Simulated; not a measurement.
Method: DFT PBE, scalar-relativistic, plane waves, PAW. All cells share a 420 eV cutoff and Γ-centred k meshes spaced about 0.3 Å⁻¹ or finer (0.25 for metals, 2π included). No spin polarisation.

A search over trial structures of Sr2Pb3WC2 gave this relaxed cell.

```
Sr Pb W C
1.0
     6.74338    0.00000    0.00000
    -3.37169    5.83994    0.00000
     0.00000    0.00000    5.51506
Sr Pb W C
2 3 1 2
Cartesian
  0.0000 3.8933 2.7575
  3.3717 1.9466 2.7575
  2.8941 0.0000 0.0000
  -1.4471 2.5064 0.0000
  1.9246 3.3335 0.0000
  0.0000 0.0000 0.0000
  0.0000 0.0000 3.4079
  0.0000 0.0000 2.1071
```

Wave vectors count in units of this cell's reciprocal vectors.

Q: Is it a true minimum?

A: No. The phonons at Γ go imaginary, to 94i cm⁻¹ at q = (0.00, 0.00, 0.00). (Phonon run: 6×6×6 k mesh, Gaussian smearing of 0.10 eV.) With atoms moved at random and symmetry off, it falls by 381 meV/atom into Pm (No. 6). Conventional cell: a = 5.360 Å, b = 5.286 Å, c = 7.858 Å, β = 102.8°. Sr on its first site has 2 C at 2.79 Å, 4 Pb at 3.44–3.46 Å, 2 W at 3.62 Å, 2 Pb at 3.77 Å and 2 Sr at 4.19–4.28 Å; around Pb on its first site lie 3 Pb at 3.10–3.19 Å, 1 W at 3.26 Å and 2 Sr at 3.46 Å; W has 2 C at 2.04 Å, 3 Pb at 2.69–2.90 Å, 1 Pb at 3.26 Å, 2 C at 3.33 Å, 2 Sr at 3.62 Å and 2 Sr at 3.85 Å; C has 1 C at 1.31 Å, 1 W at 2.04 Å, 2 Sr at 2.79–2.88 Å, 1 Sr at 3.15 Å, 2 Pb at 3.21–3.33 Å and 1 W at 3.33 Å; 3 more sites not described.

```
Sr Pb W C
1.0
     5.35979    0.00000    0.00000
     0.00000    5.28553    0.00000
    -1.74388    0.00000    7.66243
Sr Pb W C
2 3 1 2
Cartesian
  -0.0531 0.0000 5.5859
  3.5539 0.0000 1.6781
  3.3202 2.6428 4.5710
  1.4721 2.6428 7.1700
  0.6171 2.6428 2.9782
  0.4872 2.6428 0.0776
  0.7250 0.6526 0.4630
  0.7250 4.6329 0.4630
```

Spin–orbit coupling, which can matter for Pb and W, is left out. The cell is a metal run without spin; a magnetic state may lie lower. Phonons of metals hang on the k mesh and the smearing.

Wall times, where recorded: PBE cell relaxation (2 runs, 8 atoms), 2.1 to 8.2 min each on one thread; PBE phonon run, 7.6 min on 3 threads. They ran on Intel Xeon 6975P-C (Granite Rapids). Launch command of the longest: `dft run input.yaml --threads 1 --pin off --max-ram 2560MiB --backend cpu --events-out ev --progress --plain --runs-dir out`. The times give a sense of scale, and aren't a controlled comparison. The hosts were shared, so the times are rough. The program was a development build.
